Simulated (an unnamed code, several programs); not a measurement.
An ordered 8-atom cell of La3AlN4 on the rocksalt lattice (Pm-3m), relaxed with PBE in the unnamed code (plane waves, PAW): space group Pm-3m (No. 221), cubic; conventional cell a = 5.150 Å, 17.07 Å³ an atom. La has 6 N at 2.57 Å; N has 4 La at 2.57 Å and 2 Al at 2.57 Å; Al has 6 N at 2.57 Å; N has 6 La at 2.57 Å. The cell was then scaled with its shape and fractional coordinates held. (Calculated; spin-unpolarised; the phase may be known or hypothetical.)

```tsv
V (Å³/atom)	E (meV/atom)
16.046	26.69
16.558	6.35
17.070	0.00
18.094	21.50
```

Q: Pass a cubic E = c₀ + c₁u + c₂u² + c₃u³, with u = V − 16.942 Å³, through these points.

A: c₀ = 0.38, c₁ = -6.006, c₂ = 23.905, c₃ = -2.4121 (meV and Å³).

Q: Where is the minimum, and what bulk modulus follows?

A: dE/du = 0 at u = +0.128, so V₀ = 17.07 Å³. B = V₀ d²E/dV² = 17.07 × (2c₂ + 6c₃u) = 17.07 × 45.956 = 784 meV/Å³, and 1 meV/Å³ is 0.16022 GPa: 126 GPa. A third-order Birch-Murnaghan fit to all five points gives 17.07 Å³ and 124 GPa.

Q: Predict the energy and the pressure at the withheld volume, 17.582 Å³.

A: With u = +0.640: E ≈ 5.70 meV and P = −dE/dV ≈ -3.47 GPa. The run gives 5.65 meV and, from its stress, -3.45 GPa.

Timing: 5 of the runs behind this (PBE single point; inputs of 8 atoms) took 1.9 to 2.1 s of wall time each (median 2 s), on 2 threads of Arm Neoverse V1. Launch command: `dft run input.yaml --threads 2 --pin off --max-ram 3686MiB --backend cpu --events-out ev --progress --plain --runs-dir out`. The hosts were shared, and the unnamed code was a development build.
